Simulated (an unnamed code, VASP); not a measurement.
# CdTe: VASP beside the unnamed code

```xyz
2
Lattice="0.1372 3.3036 3.3036 3.3036 0.1372 3.3036 3.3036 3.3036 0.1372" Properties=species:S:1:pos:R:3 pbc="T T T"
Cd    0.0291    0.0291    0.0291
Te    1.6570    1.6570    1.6570
```

Change from the starting cell: epitaxial_111 strain -3.5%.

Alike in both runs: task single point; functional r2SCAN; k mesh 6 × 6 × 6; no spin polarisation.

|  | VASP | unnamed code |
| --- | --- | --- |
| version | VASP 6.6.1 | unnamed code |
| potentials or method | VASP PAW PBE potentials, release 64 (Cd, Te) | plane waves, PAW |
| plane-wave cutoff (eV) | 520 | 500 |
| occupations | gaussian, width 0.01 eV | fixed |
| valence electrons in the cell | 18 | 36 |

```tsv
	VASP	unnamed code	unnamed code less VASP
gap on the k mesh at the Fermi level (eV)	1.10	1.10	+0.008
pressure (GPa)	1.9	1.8	-0.13
largest component of the traceless stress (GPa)	0.87	0.87	-0.006
```

The two sets of potentials don't hold the same shells in valence.

Caveats: the PAW data sets were made with another functional, which shifts forces and pressure a little (VASP); spin-orbit coupling is left out, which moves the levels of the heavy elements.
